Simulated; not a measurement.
Band transport in Te3W

Method: DFT PBEsol, scalar-relativistic, plane waves, PAW. Plane waves to 420 eV; Γ-centred k mesh 8×8×8; Fermi-Dirac smearing of 0.15 eV. No spin polarisation.

Relaxed structure:
```yaml
crystal:
  lattice:
    - [5.29852, 0.00000, 0.00000]
    - [0.00000, 5.29852, 0.00000]
    - [0.00000, 0.00000, 5.29852]
  atoms:
    - { symbol: Te, position: [0.00000, 0.00000, 0.50000] }
    - { symbol: Te, position: [0.00000, 0.50000, 0.00000] }
    - { symbol: Te, position: [0.50000, 0.00000, 0.00000] }
    - { symbol: W, position: [0.00000, 0.00000, 0.00000] }
```

The cell was built by swapping an element in a database structure (itself possibly hypothetical) and relaxing; it need not be the stable form of this composition. In a metal these results depend on the k mesh and the smearing. Spin–orbit coupling is left out, which matters for heavy elements.

Constant relaxation time and rigid bands. The levels are interpolated over the whole zone and filled by a Fermi function at the stated temperature, with the chemical potential set by the electron count. Seebeck coefficients of a few μV/K are small differences and uncertain even in sign.

Question: Give the Drude plasma energies, the density of states at the chemical potential and σ/τ at 300 K.

Answer:
- Plasma energy xx, yy, zz: 5.09, 5.09, 5.09 eV
- Density of states (thermally broadened): 3.67 states/eV/cell
- Conductivity over τ, xx, yy, zz: 5.3, 5.3, 5.3 ×10²⁰ (Ω·m·s)⁻¹

Question: And the Seebeck coefficient (μV/K)?

Answer:
```csv
T (K),Sxx,Syy,Szz
300,-0.3,-0.3,-0.3
600,-1.1,-1.1,-1.1
900,-2.2,-2.2,-2.2
```

Cost: 1 run of about 12 core-minutes, on AMD EPYC (Zen 3) (shared hosts).